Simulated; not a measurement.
Method: DFT PBE, scalar-relativistic, plane waves, PAW. All cells share a 420 eV cutoff and Γ-centred k meshes spaced about 0.3 Å⁻¹ or finer (0.25 for metals, 2π included). No spin polarisation.

Temperature and zero-point effects are left out.

Two relaxed structures of Sc2NF3:

1.

```
Sc N F
1.0
    -1.91343    2.03698    5.79702
     1.91343   -2.03698    5.79702
     1.91343    2.03698   -5.79702
Sc N F
2 1 3
Direct
  0.26908 0.76907 0.50000
  0.02622 0.02622 0.00000
  0.19373 0.19373 0.00000
  0.81383 0.81383 0.00000
  0.46177 0.96177 0.50000
  0.98537 0.48537 0.50000
```

2.

```
Sc N F
1.0
     3.65335    0.00000    0.00000
     0.00000    3.65335    0.00000
     0.00000    0.00000    5.23194
Sc N F
2 1 3
Cartesian
  0.0000 1.8267 1.4963
  1.8267 0.0000 3.7356
  0.0000 0.0000 2.6160
  1.8267 1.8267 0.0000
  0.0000 0.0000 0.0000
  1.8267 1.8267 2.6160
```

Problem. Which is lower in energy, and by how much?

Solution. Cell 1 is lower, by 32 meV/atom. Cell 1 has space group Imm2 (No. 44), 15.1 Å³/atom and a gap of 3.03 eV on its mesh; cell 2 has space group P-4m2 (No. 115), 11.6 Å³/atom and a gap of 2.67 eV. Counting F or N atoms around Sc (for each partner element, those within 1.25 times its shortest distance or 1.15 times the sum of covalent radii, where it is the nearest in units of that sum or under 1.3; a plus sign parts groups by distance over the sum of covalent radii; a slash parts the counts of unlike sites), cell 1 has Sc 5/5+1 and cell 2 has Sc 8. The lower one is the more open, so pressure narrows the difference. Both come from trial cells of a structure search, whose lowest cell (P2_1, 13.8 Å³/atom) lies 83 meV/atom below the lower of the two.

Kohn–Sham gaps at this level usually fall short of measured ones. With atoms moved at random, cell 1 came back. Cell 2 had no clear such test and can be a saddle point. Some structure types and database cells were kept out of the candidates from the start, so a known form may be missing.

Time and hardware: 3 of the runs behind this (PBE cell relaxation; inputs of 6 to 12 atoms) took 23 s to 3 min of wall time each, on 1 to 4 threads of Arm Neoverse V2. Launch command of the longest: `dft run input.yaml --threads 1 --pin off --max-ram 2560MiB --backend cpu --events-out ev --progress --plain --runs-dir out`. The hosts were shared, and the program was a development build.
